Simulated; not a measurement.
**Relaxation: VO**

Run with:

```bash
dft run input.yaml --threads 2 --pin off --max-ram 4096MiB --backend cpu --events-out ev --progress --plain --runs-dir out
```

The input file (plane waves):

```yaml
crystal:
  lattice:
    - [2.16776855, 2.16776855, 0.0]
    - [-2.16776855, 2.16776855, 0.0]
    - [0.0, 0.0, 4.3355371]
  atoms:
    - { symbol: V, position: [0.0, 0.0, 0.0], spin: 3.0 }
    - { symbol: V, position: [0.5, 0.5, 0.5], spin: 3.0 }
    - { symbol: O, position: [0.0, 0.0, 0.5] }
    - { symbol: O, position: [0.5, 0.5, 0.0] }
  symmetry: { detect: false, time_reversal: true }
kpoints:
  mp_grid: { grid: [7, 7, 5], shift: [0, 0, 0] }
magnetization:
  spin_polarized: true
scf:
  occupations: { method: fermi_dirac }
  lower_state_search: "off"
hamiltonian:
  pseudopotentials: { kind: paw }
  xc: r2scan
basis:
  ecutwfc: 500
  fft_grid_basis: typed
relax:
  max_steps: 60
  cell: { p_target: 20.0 }
output:
  forces: true
  stress: true
  eigenvalues: true
  bader: true
  populations: true
  elf: true
  write_potential: true
  volumetric_format: npy
  dos:
    e_range: [-12, 8]
    de: 0.05
    projected: { site_lists: { O: [O], V: [V] } }
  write_density: true
checkpoint:
  read: saved_state
```

Origin of the cell: a known structure type with other elements, at an estimated volume, so it need not be a known compound.

The smearing width isn't typed, so it takes its default of 0.1 eV.

The saved state is a converged single point of the same cell, with its larger moments on V1 down, V2 up.

The program first moved the atoms by about 0.01 Å at random, to leave a saddle point that the symmetry would hold.

Steps («new basis» is an SCF on plane waves selected anew at the same cell):

```csv
step,ΔH (meV/atom),max force component (eV/Å),P (GPa),volume (Å³),SCF iterations,step was
1,0.0,0.100,-3.74,40.75,8,accepted
2,-82.9,0.080,14.48,37.37,9,accepted
3,-86.8,0.038,21.07,36.44,8,accepted
4,-86.9,0.028,19.99,36.58,6,accepted
5,-86.9,0.018,19.97,36.59,6,accepted
6,-86.9,0.037,19.95,36.59,8,accepted
7,-87.1,0.122,19.86,36.59,8,accepted
8,-87.2,0.169,19.76,36.58,8,accepted
9,-89.6,0.026,19.85,36.37,10,accepted
10,-52.1,0.649,16.49,36.06,12,rejected
11,-89.7,0.011,20.03,36.30,18,accepted
12,-89.8,0.031,19.96,36.32,7,accepted
13,-89.8,0.005,20.02,36.31,7,accepted
14,-89.8,0.009,20.00,36.30,7,accepted
15,-90.0,0.090,19.77,36.27,11,accepted
16,-83.6,0.330,17.92,36.04,11,rejected
17,-91.0,0.072,19.90,36.22,18,accepted
18,-88.2,0.316,18.74,36.03,11,rejected
19,-92.4,0.036,19.89,36.11,17,accepted
20,-92.6,0.014,20.05,35.91,10,accepted
21,-92.7,0.040,19.83,35.97,8,accepted
22,-92.8,0.015,20.16,35.99,9,accepted
23,-92.9,0.001,20.00,35.97,8,accepted
24,-91.7,0.001,20.01,35.97,11,new basis
```

Step 1, with forces in eV/Å:

```xyz
4
Lattice="2.168 2.168 0.000 -2.168 2.168 0.000 0.000 0.000 4.336" Properties=species:S:1:pos:R:3:forces:R:3 pbc="T T T" step=1
V     0.001   -0.010   -0.002    0.001    0.100    0.052
V     0.002    2.177    2.172   -0.035   -0.009    0.016
O    -0.004    0.008    2.171    0.038   -0.002   -0.038
O     0.001    2.174    0.007   -0.004   -0.089   -0.031
```

Step 2, with forces in eV/Å:

```xyz
4
Lattice="2.111 2.111 0.000 -2.111 2.111 0.000 0.000 0.000 4.193" Properties=species:S:1:pos:R:3:forces:R:3 pbc="T T T" step=2
V     0.001   -0.006    0.000    0.002    0.075    0.031
V     0.001    2.119    2.101   -0.030    0.002    0.018
O    -0.003    0.008    2.099    0.030    0.003   -0.029
O     0.001    2.114    0.006   -0.002   -0.080   -0.021
```

Step 3, with forces in eV/Å:

```xyz
4
Lattice="2.097 2.097 0.000 -2.097 2.097 0.000 0.000 0.000 4.143" Properties=species:S:1:pos:R:3:forces:R:3 pbc="T T T" step=3
V     0.001   -0.004    0.001    0.000    0.026    0.005
V     0.000    2.106    2.076   -0.014    0.013    0.008
O    -0.002    0.009    2.073    0.012    0.000   -0.006
O     0.001    2.097    0.005    0.002   -0.038   -0.007
```

Step 4, with forces in eV/Å:

```xyz
4
Lattice="2.099 2.099 0.000 -2.099 2.099 0.000 0.000 0.000 4.152" Properties=species:S:1:pos:R:3:forces:R:3 pbc="T T T" step=4
V     0.001   -0.004    0.001    0.000    0.016    0.004
V    -0.001    2.108    2.081   -0.010    0.012    0.004
O    -0.002    0.010    2.077    0.008    0.000   -0.005
O     0.001    2.098    0.005    0.002   -0.028   -0.004
```

Step 5, with forces in eV/Å:

```xyz
4
Lattice="2.099 2.099 0.000 -2.099 2.099 0.000 0.000 -0.001 4.152" Properties=species:S:1:pos:R:3:forces:R:3 pbc="T T T" step=5
V     0.001   -0.004    0.001    0.000    0.004    0.001
V    -0.001    2.109    2.081   -0.006    0.012    0.002
O    -0.001    0.010    2.077    0.004    0.001   -0.002
O     0.001    2.096    0.005    0.002   -0.018   -0.002
```

Step 6, with forces in eV/Å:

```xyz
4
Lattice="2.099 2.099 0.000 -2.099 2.099 -0.001 0.000 -0.001 4.152" Properties=species:S:1:pos:R:3:forces:R:3 pbc="T T T" step=6
V     0.002   -0.007    0.001    0.002   -0.037   -0.006
V    -0.002    2.114    2.081    0.007    0.012   -0.005
O    -0.001    0.014    2.076   -0.011    0.010    0.005
O     0.002    2.089    0.005    0.001    0.016    0.006
```

Step 7, with forces in eV/Å:

```xyz
4
Lattice="2.099 2.099 -0.001 -2.099 2.099 -0.001 0.000 -0.003 4.151" Properties=species:S:1:pos:R:3:forces:R:3 pbc="T T T" step=7
V     0.004   -0.018    0.001    0.009   -0.122   -0.021
V    -0.006    2.130    2.081    0.031    0.014   -0.017
O    -0.002    0.027    2.075   -0.039    0.030    0.019
O     0.004    2.071    0.004   -0.001    0.077    0.019
```

Step 8, with forces in eV/Å:

```xyz
4
Lattice="2.099 2.100 -0.002 -2.100 2.100 -0.002 0.001 -0.004 4.149" Properties=species:S:1:pos:R:3:forces:R:3 pbc="T T T" step=8
V     0.006   -0.029    0.001    0.014   -0.169   -0.029
V    -0.009    2.143    2.080    0.044    0.014   -0.023
O    -0.003    0.039    2.074   -0.055    0.042    0.026
O     0.007    2.056    0.003   -0.002    0.113    0.026
```

Step 9, with forces in eV/Å:

```xyz
4
Lattice="2.090 2.090 0.000 -2.113 2.113 -0.001 0.001 -0.001 4.118" Properties=species:S:1:pos:R:3:forces:R:3 pbc="T T T" step=9
V     0.072   -0.073    0.003    0.001   -0.002   -0.001
V    -0.083    2.181    2.062   -0.002    0.003    0.002
O    -0.067    0.075    2.062   -0.025    0.020    0.000
O     0.056    2.033    0.003    0.026   -0.021   -0.001
```

Step 12, with forces in eV/Å:

```xyz
4
Lattice="2.096 2.094 0.000 -2.107 2.106 -0.002 0.002 -0.002 4.115" Properties=species:S:1:pos:R:3:forces:R:3 pbc="T T T" step=12
V     0.078   -0.074    0.002    0.003   -0.031   -0.009
V    -0.084    2.182    2.061    0.012   -0.006   -0.004
O    -0.073    0.077    2.059   -0.013    0.007    0.006
O     0.069    2.027    0.003   -0.003    0.030    0.007
```

Step 15, with forces in eV/Å:

```xyz
4
Lattice="2.090 2.093 0.000 -2.109 2.113 -0.047 0.046 -0.047 4.109" Properties=species:S:1:pos:R:3:forces:R:3 pbc="T T T" step=15
V     0.085   -0.086   -0.015   -0.013    0.067   -0.083
V    -0.070    2.168    2.051   -0.017    0.009    0.090
O    -0.059    0.063    2.042    0.046   -0.036   -0.009
O     0.072    2.028   -0.004   -0.017   -0.040    0.003
```

Step 17, with forces in eV/Å:

```xyz
4
Lattice="2.086 2.088 -0.001 -2.111 2.113 -0.064 0.063 -0.065 4.111" Properties=species:S:1:pos:R:3:forces:R:3 pbc="T T T" step=17
V     0.061   -0.098   -0.041    0.018    0.072   -0.004
V    -0.041    2.168    2.069   -0.048    0.009    0.027
O    -0.026    0.063    2.023    0.019   -0.034   -0.058
O     0.044    2.016    0.007    0.010   -0.048    0.035
```

Step 19, with forces in eV/Å:

```xyz
4
Lattice="2.084 2.085 -0.006 -2.106 2.108 -0.099 0.092 -0.105 4.114" Properties=species:S:1:pos:R:3:forces:R:3 pbc="T T T" step=19
V     0.068   -0.091   -0.061    0.018    0.036   -0.015
V    -0.033    2.139    2.071   -0.030    0.005    0.026
O    -0.015    0.035    2.006    0.004   -0.018   -0.032
O     0.049    2.018    0.005    0.009   -0.024    0.021
```

Step 21, with forces in eV/Å:

```xyz
4
Lattice="2.081 2.081 -0.007 -2.106 2.106 -0.126 0.120 -0.133 4.111" Properties=species:S:1:pos:R:3:forces:R:3 pbc="T T T" step=21
V     0.081   -0.084   -0.079    0.014   -0.001    0.040
V    -0.033    2.118    2.074   -0.017    0.010   -0.034
O    -0.011    0.013    1.989    0.010   -0.011    0.003
O     0.058    2.021    0.006   -0.008    0.001   -0.009
```

Step 22, with forces in eV/Å:

```xyz
4
Lattice="2.079 2.079 -0.002 -2.109 2.109 -0.111 0.110 -0.113 4.111" Properties=species:S:1:pos:R:3:forces:R:3 pbc="T T T" step=22
V     0.082   -0.084   -0.069    0.000    0.008   -0.015
V    -0.043    2.128    2.074   -0.001   -0.004    0.014
O    -0.017    0.023    1.997   -0.006    0.002   -0.014
O     0.057    2.021    0.008    0.007   -0.006    0.014
```

Step 24, with forces in eV/Å:

```xyz
4
Lattice="2.076 2.076 0.000 -2.110 2.110 -0.120 0.119 -0.120 4.111" Properties=species:S:1:pos:R:3:forces:R:3 pbc="T T T" step=24
V     0.085   -0.082   -0.074    0.001    0.000   -0.001
V    -0.042    2.122    2.076    0.000    0.000    0.001
O    -0.014    0.018    1.993    0.000    0.000   -0.001
O     0.057    2.022    0.009    0.000    0.000    0.000
```

| Item | Value |
| --- | --- |
| Enthalpy lowered by | 91.7 meV/atom |
| Volume change | -11.72 % |
| Final pressure | 20.01 GPa |
| Relaxation steps listed | 24 |
| Site moments at the end (small spheres, which read low) | V1 -1.9, V2 +1.9 μB |
| Total moment | 0.00 μB |

Caveats: a starting moment was lost; the k mesh is coarse if the cell is a metal; the magnetic state was chosen at the start cell and may not be the lowest after relaxing; the program displaced the start to leave a saddle point.

It ran for 590 s of wall time on 2 CPU thread(s) of a shared host, from a saved density.
